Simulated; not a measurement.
Level of theory: DFT PBE, scalar-relativistic, plane waves, PAW. All cells share a 420 eV cutoff and Γ-centred k meshes spaced at most about 0.3 Å⁻¹ (about 0.25 or finer for metals, 2π included). No spin polarisation.

Each guess is relaxed in cell and atoms at zero pressure, on a coarse mesh first where it starts far from rest and then on a converged one. The steps can't lower the symmetry of the start, but it can rise. Energies are static (0 K, no zero-point motion).

Two unrelaxed guesses for MgBe2Te2O:

A.

```
Mg Be Te O
1.0
     4.36750    0.00000    0.00000
    -2.18375    3.78236    0.00000
     0.00000    0.00000    7.86332
Mg Be Te O
1 2 2 1
Direct
  0.00000 0.00000 0.00000
  0.33333 0.66667 0.00000
  0.66667 0.33333 0.00000
  0.00000 0.00000 0.74114
  0.00000 0.00000 0.25886
  0.00000 0.00000 0.50000
```

B.

```
Mg Be Te O
1.0
     4.09987    0.00000    0.00000
     0.00000    4.09987    0.00000
     0.00000    0.00000    6.94427
Mg Be Te O
1 2 2 1
Direct
  0.00000 0.00000 0.00000
  0.50000 0.00000 0.83276
  0.00000 0.50000 0.16724
  0.50000 0.00000 0.31831
  0.00000 0.50000 0.68169
  0.50000 0.50000 0.00000
```

Question: Do they relax into the same structure? If not, which is lower?

Answer: No. B ends lower, by 0.94 eV/atom. A: P6/mmm at 21.6 Å³/atom → P6/mmm at 24.4 Å³/atom; B: P-4m2 at 19.5 Å³/atom → P-4m2 at 19.5 Å³/atom. Counting O or Te atoms around Be and Mg (for each partner element, those within 1.25 times its shortest distance or 1.15 times the sum of covalent radii, where it is the nearest in units of that sum or under 1.3; the shortest distance is added where it is long for a bond), the end of A has Mg 2, Be 6 from 3.7 Å and the end of B has Mg 4, Be 5. End of A. Conventional cell: a = 4.176 Å, c = 9.676 Å. Mg has 6 Be at 2.41 Å and 2 Te at 2.83 Å; Be has 3 Be at 2.41 Å and 3 Mg at 2.41 Å; around Te lie 1 O at 2.01 Å and 1 Mg at 2.83 Å; around O lie 2 Te at 2.01 Å. End of B. Conventional cell: a = 3.331 Å, c = 10.560 Å. Mg is surrounded by 4 O at 2.36 Å; Be has 5 Te at 2.43–2.54 Å and 4 Be at 2.79 Å; around Te lie 5 Be at 2.43–2.54 Å; O has 4 Mg at 2.36 Å.

Ends held by symmetry can be saddle points. Neither end is the lowest form computed: that has space group P4mm (No. 99) and lies 255 meV/atom below the better end. No dispersion correction is applied, so the spacing and binding between layers, chains or molecules are poorly described (P-4m2), and this can change margins and order among such cells. These runs have no spin–orbit coupling, which can matter for Te. Some structure types and database cells were kept out of the candidates from the start, so a known form may be missing.
